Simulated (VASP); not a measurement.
# PbF₂: transport in the constant relaxation-time approximation

PbF₂, Fm-3m (no. 225), 3 atoms in the cell. LDA, Boltzmann transport, constant relaxation time; PAW potentials Pb_d, F (LDA set).

Dense mesh (KPOINTS_ELPH): 44 × 44 × 44.

## Input

INCAR:
```
SYSTEM = PbF2
  ALGO = Normal
  EDIFF = 1E-8
  EFERMI = MIDGAP
  ELPH_FERMI_NEDOS = 5001
  ELPH_ISMEAR = -24
  ELPH_MODE = TRANSPORT
  ELPH_NBANDS = 22
  ELPH_SCATTERING_APPROX = CRTA
  ELPH_SELFEN_CARRIER_DEN = -1e19 -1e18 -1e16 1e16 1e18 1e19
  ELPH_SELFEN_TEMPS = 100 200 300 400 500
  ENCUT = 640
  GGA = CA
  ISMEAR = 0
  KPAR = 4
  LASPH = .True.
  LCHARG = .False.
  LREAL = .False.
  LWAVE = .False.
  NELM = 100
  PREC = Accurate
  SIGMA = 0.01
  TRANSPORT_NEDOS = 5001
  TRANSPORT_RELAXATION_TIME = 1E-14
```

KPOINTS:
```
Automatic mesh
0
Gamma
  11 11 11
  0 0 0
```

KPOINTS_ELPH:
```
Automatic mesh
0
Gamma
  44 44 44
  0 0 0
```

POSCAR:
```
PbF2
1.0
    0.0000000000      2.9636600000      2.9636600000
    2.9636600000      0.0000000000      2.9636600000
    2.9636600000      2.9636600000      0.0000000000
Pb F
1 2
Direct
    0.0000000000      0.0000000000      0.0000000000
    0.7500000000      0.7500000000      0.7500000000
    0.2500000000      0.2500000000      0.2500000000
```

Commands:
```
cat potpaw_LDA.64/Pb_d/POTCAR potpaw_LDA.64/F/POTCAR > POTCAR
mpirun -np 4 vasp_std > vasp.out
```

## Result

- Electron mobility at 300 K (cm^2/(V s)): 28
- Hole mobility at 300 K (cm^2/(V s)): 4
- Electrons less holes for that mobility (10^18 cm^-3): 0.01
- Holes less electrons for that mobility (10^18 cm^-3): 0.01
- Seebeck coefficient under electron doping at 300 K (uV/K): -963
- Seebeck coefficient under hole doping at 300 K (uV/K): 1282

Transport by carrier density, chemical potential or approximation:

| approximation | T (K) | electrons less holes (cm^-3) | conductivity (S/m) | mobility (cm^2/(V s)) | Seebeck (uV/K) |
|---|---|---|---|---|---|
| CRTA | 300 | -1.00e+19 | 654 | 4.08 | 691.0 |
| CRTA | 300 | -1.00e+18 | 65.5 | 4.09 | 889.4 |
| CRTA | 300 | -1.00e+16 | 0.652 | 4.07 | 1282.0 |
| CRTA | 300 | 1.00e+16 | 4.43 | 27.7 | -962.6 |
| CRTA | 300 | 1.00e+18 | 443 | 27.6 | -566.5 |
| CRTA | 300 | 1.00e+19 | 4.4e+03 | 27.5 | -369.4 |

Limits: Conductivity, mobility and heat conductivity scale with the typed relaxation time, here the same at all temperatures, so the change of scattering with temperature is missing; runs without spin-orbit coupling miss its shifts and splittings of the bands, which are large with heavy elements; mobilities and Seebeck coefficients hold at a net 1e+16 electrons or 1e+16 holes per cm3, the lowest densities typed.

VASP 6.6.1 took 732 s on 4 cores (Intel Xeon Platinum 8488C (Sapphire Rapids)), a shared host.
